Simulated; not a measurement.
The system is NaTiO2.

```xyz
4
Lattice="1.5295 0.8831 5.5527 -1.5295 0.8831 5.5527 0.0000 -1.7661 5.5527" Properties=species:S:1:pos:R:3 pbc="T T T"
Na    0.0000    0.0000    8.3290
Ti    0.0000    0.0000    0.0000
O     0.0000    0.0000    4.4427
O     0.0000    0.0000   12.2154
```

The cell comes from a database or a generator and needn't be the stable form of this composition.

Alike in all runs: program unnamed; functional PBEsol; potentials or basis built-in PAW; cutoff 420 eV (not typed: the program's choice for these potentials); k mesh 7 × 7 × 7; occupations gaussian, width 0.05 eV; hubbard terms Ti d U = 4 eV.

Starts and where they ended:

```csv
start,free energy over the lowest (meV/atom),net moment (μB),site or absolute moments (μB),gap
"collinear spin, ferromagnetic start of up to 2 μB; fixed moment 2",556.6,2.00,Na +0.00; Ti +1.00; O +0.25,-
no spin polarisation,211.6,-,-,none (metal or under the smearing width)
"collinear spin, random start of up to 0.3 μB",0.0,1.00,Na +0.00; Ti +0.72; O -0.00,1.96 eV
```

Allowing spin polarisation gains 212 meV/atom. Runs with fixed or held moments lie higher by the price of the constraint. A still lower state may exist.

Caveats: the magnetic or orbital state may not be the lowest (some runs); odd divisions of the mesh miss points on the zone boundary, where band edges often lie, so the gap on the mesh can be too wide (some runs); an odd number of electrons without spin polarisation forces a metal (some runs); a magnetic or distorted state may lie lower (some runs); U without spin polarisation on a metal has little footing (some runs); the total moment is fixed, so each spin has its own Fermi level (some runs).

Cost: 3 timed runs behind this (PBEsol+U single point; inputs of 4 atoms) took 4 s to 3.1 min of wall time each, on 2 threads of Intel Xeon at 2.7 GHz. Launch command: `dft run input.yaml --threads 2 --pin off --max-ram 5632MiB --backend cpu --events-out ev --progress --plain --runs-dir out`. The hosts were shared, so the times are rough. The program was a development build.
